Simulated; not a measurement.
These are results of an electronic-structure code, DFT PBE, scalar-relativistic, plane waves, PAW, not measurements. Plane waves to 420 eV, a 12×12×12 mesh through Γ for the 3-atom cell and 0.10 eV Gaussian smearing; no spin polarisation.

Formation energies are uncorrected and count from the elements' standard states at the same level.

Question: Find a candidate cubic metal that holds Pd and 1 more element, with a formation energy near −0.28 eV/atom and a density near 7.96 g/cm³, in a cell of 3 atoms. Its symmetry should be Fm-3m (No. 225).

Answer: Sb2Pd, space group Fm-3m (No. 225). Sb has 4 Pd at 2.87 Å and 6 Sb at 3.32 Å; Pd is surrounded by 8 Sb at 2.87 Å.

```
Sb Pd
1.0
     0.00000    3.31759    3.31759
     3.31759    0.00000    3.31759
     3.31759    3.31759    0.00000
Sb Pd
2 1
Direct
  0.25000 0.25000 0.25000
  0.75000 0.75000 0.75000
  0.00000 0.00000 0.00000
```

The volume per atom is 24.34 Å³ and the density is 7.96 g/cm³. The formation energy is −0.28 eV/atom. The gap on the 12×12×12 mesh of the 3-atom cell is 0 eV (a metal).

The structure comes from a generated guess, relaxed at this level; another structure or a mixture of phases may lie lower. Other answers may fit too; this one was computed.

Spin–orbit coupling, which can matter for Sb, is left out. Symmetry constrained the relaxation, so the result can be a saddle point.

Wall-clock times with 3 atoms in the input, where recorded: PBE single point (2 runs), 8.8 to 28 s each; PBE cell relaxation (2 runs), 68 s to 3.9 min each. They ran on one thread of Intel Xeon at 2.5 GHz (Skylake/Cascade Lake). The times give a sense of scale, and aren't a controlled comparison. The hosts were shared with other jobs. The program was a development build.
